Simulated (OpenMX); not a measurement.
Runs of OpenMX 3.8.5 on ZrAs. It takes space group P6/mmm (No. 191, hexagonal). Conventional cell: a = 3.104 Å, b = 3.104 Å, c = 5.401 Å, α = 90.00°, β = 90.00°, γ = 120.00°. Around Zr (site symmetry 6/mmm) lie 2 As at 2.70 Å and 6 Zr at 3.10 Å. As (site symmetry 6/mmm) has 2 Zr at 2.70 Å and 6 As at 3.10 Å as nearest neighbours. The cell was built by a generator and needn't be a form met in nature.

```csv
level,gap on the mesh (eV),pressure (GPa)
PBE+D3(BJ),none,-2.7
PBE+D3,none,-1.7
PBE,none,(a)
PBE+D4,none,-1.3
```

Alike in all rows: task single point; potentials or basis OpenMX 2013 PBE set, Zr7.0-s3p2d2, As7.0-s3p2d2, grid cutoff 500 Ry; no spin polarisation; cell as given; k mesh 7 × 7 × 5; smearing fermi-dirac 0.05 eV.

Problem. Fill in the values left out.

Solution. (a) 0.7.

Caveats: the basis of atomic orbitals isn't converged, which shifts pressures, moduli and gaps; pairwise dispersion overbinds metals, which lowers pressure and volume (some runs).

A k mesh can miss the band edges, and the runs leave out spin-orbit coupling on As, Zr.

A gap of «none» marks a metal or a gap under the smearing width.

Not every run made on this cell is shown here.

Wall-clock times with 2 atoms in the input: PBE+D3 single point, 75 s; PBE+D3(BJ) single point, 75 s; PBE single point, 76 s; PBE+D4 single point, 76 s. They ran on one thread of Arm Neoverse V1. This isn't a like-for-like benchmark. The hosts were shared, so the times are rough.
